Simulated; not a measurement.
Cs₂Pt₃Se₄, a known structure type with other elements, at an estimated volume

```
CELL_PARAMETERS angstrom
-5.52055 0.00000 3.24828
5.52055 0.00000 3.24828
0.00000 6.91339 3.24828
ATOMIC_POSITIONS crystal
Pt 0.00000 0.00000 0.00000
Se 0.71900 0.04900 0.23200
Se 0.28100 0.95100 0.76800
Se 0.95100 0.28100 0.76800
Se 0.04900 0.71900 0.23200
Pt 0.00000 0.50000 0.00000
Pt 0.50000 0.00000 0.00000
Cs 0.65800 0.65800 0.68400
Cs 0.34200 0.34200 0.31600
```

Method: PBE, no spin polarisation; PAW, plane waves to 420 eV, 5×5×5 Γ-centred mesh, fermi-dirac occupations (width 0.0119 eV), atoms fixed.

(1) Where is the largest force?

(2) What does the stress say?

(3) How is the charge shared?

(4) Is it stable against the elements?

(5) What is the band gap?

(6) What is the character of the valence top and the conduction bottom?

(7) Describe some of the short contacts.

Origin: a known structure type with other elements, at an estimated volume, so it need not be a known compound. Caveats: no spin-orbit coupling, which can shift this gap by tenths of an eV.

Results:

(1) The largest is on Se3 (and as large on other atoms): 0.56 eV/Å, components (-0.45, -0.34, 0.00). It makes 176° with the line to a nearest neighbour, Pt1 at 2.43 Å, pointing away from it.

(2) The pressure is 4.6 GPa (compression positive), so with the atoms held at these fractions the cell would first expand. The principal stresses 3.7, 4.0, 6.0 GPa differ, so its shape would change too.

(3) Bader charges in e: Cs +0.77, Pt -0.10, Se -0.31. In the mean Cs gives up most and Se takes most.

(4) -0.67 eV an atom against the elements' usual phases (free molecules for gases, crystals otherwise, with no correction for O₂ or N₂), so it is bound against them; other compounds may still compete. Relaxing would lower it.

(5) The gap is 1.14 eV, indirect (the least direct gap found is 1.35 eV).

(6) Within 0.7 eV of the edges, the states project mainly on Pt d (62 %) and Se p (33 %) below the gap and on Se p (53 %) and Pt d (33 %) above it.

(7) Pt–Se at 2.43 Å: least valence density 0.64 e/Å³ and ELF 0.45 there. Cs–Se at 3.62 Å: least valence density 0.08 e/Å³ and ELF 0.07 there, a closed-shell (ionic or weak) contact. Cs–Pt at 3.88 Å: least valence density 0.06 e/Å³ and ELF 0.05 there. Both are smooth PAW fields, read partly inside the augmentation spheres.

Cost: the run behind this (9 atoms in its input) took 2.1 min on one thread (processor not recorded). The program was a development build.
